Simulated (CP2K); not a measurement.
Crystal: TiS.

```
Ti S
1.0
     3.60866    0.00000    0.00000
    -1.80433    3.12519    0.00000
     0.00000    0.00000    3.52187
Ti S
1 1
Direct
  0.00000 0.00000 0.00000
  0.66667 0.33333 0.50000
```

The cell comes from a database or a generator and needn't be the stable form of this composition.

Base run:

| Quantity | Value |
| --- | --- |
| Program | CP2K 2026.2 |
| Functional | PBE |
| Potentials or basis | POTENTIAL_UZH Ti GTH-PBE-q12, S GTH-PBE-q6; TZVP-MOLOPT-PBE-GTH basis |
| Density cutoff | 9184 eV |
| k mesh | 9 × 9 × 8 |
| Occupations | fermi-dirac, width 0.05 eV |
| Spin | no spin polarisation |

Its results: band gap on the k mesh none (metal or under the smearing width); pressure -21.3 GPa.

Q: The run is repeated on the same cell with these changes: functional from PBE to PBEsol. What comes out?

A: Band gap on the k mesh none (metal or under the smearing width); pressure -24.7 GPa.

PBEsol binds more tightly than PBE, so the same cell stands under less pressure.

Caveats: the basis of atomic orbitals isn't converged, which shifts pressures, moduli and gaps; the potentials were made for another functional, which shifts forces and pressure (some runs).

Wall-clock times with 2 atoms in the input: PBEsol single point, 44 s; PBE single point, 46 s. They ran on one thread of Arm Neoverse V1. Launch command: `OMP_NUM_THREADS=1 cp2k.psmp -i tis_scf.inp -o tis_scf.out`. The times give a sense of scale, and aren't a controlled comparison. The hosts were shared, so the times are rough.
